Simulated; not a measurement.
A calculation with the unnamed code. Plane-wave DFT: an element X is put into a periodic supercell of the crystal below and the atoms relax. X is one of the candidates, and is told by the neutral defect's formation energy over the elements (uncorrected), its moments where the run had spin, and its relaxed neighbours, eight at most.

```
cell
1.0
     4.6934    0.0000    0.0000
     0.0000    4.6934    0.0000
     0.0000    0.0000    4.6934
Gd Tl
1 3
Direct
  0.0000 0.0000 0.0000
  0.0000 0.5000 0.5000
  0.5000 0.5000 0.0000
  0.5000 0.0000 0.5000
```

| quantity | value |
| --- | --- |
| host atoms in supercell | 16 |
| functional | PBEsol |
| wave cutoff | 420 eV |
| k mesh | 3, 3, 3 |
| k shift | 0, 0, 0 mesh steps |
| gaussian smearing | 0.05 eV |
| start displacement | 0.05 angstrom |
| electrons started on | no chosen atoms |
| candidate elements | Li, N, Sc, Cu, Br, Nb |
| found formation energy | 1.651 eV |
| found moment change of cell | 0.06 muB |
| found absolute moment of cell | 28.69 muB |
| found largest move from host sites | 0.295 angstrom |
| found added atom moment | 0.01 muB |

```csv
supercell vector,supercell times a (host cell vectors),supercell times b (host cell vectors),supercell times c (host cell vectors)
A,-1,1,1
B,1,-1,1
C,1,1,-1
```

```csv
change element,change kind,change place a (host cell vectors),change place b (host cell vectors),change place c (host cell vectors)
X,interstitial,0,0,0.5
```

| found neighbour element | found neighbour distance (angstrom) |
| --- | --- |
| Tl | 2.483 |
| Tl | 2.485 |
| Tl | 2.488 |
| Tl | 2.49 |
| Gd | 2.64 |
| Gd | 2.642 |

**Question.** Which element is X?

**Answer.** Li.

Caveats: Gd without a U keeps its half-filled shell, but its 4f levels lie too near the Fermi level; open f or d shells may hold a state above the lowest; one random start near the defect, so other minima are possible; the supercell is small.

Wall-clock times: PBEsol single point (16 atoms), 3.3 s; PBEsol cell relaxation (4 atoms), 4 s; PBEsol relaxation (17 atoms), 85 s. They ran on 8 threads of AMD EPYC 9R45 (Zen 5). Launch command: `dft run input.yaml --threads 8 --pin off --max-ram 14336MiB --backend cpu --events-out ev --progress --plain --runs-dir out`. Each time covers all that its run computed. The machines were shared with other jobs. The program was a development build.
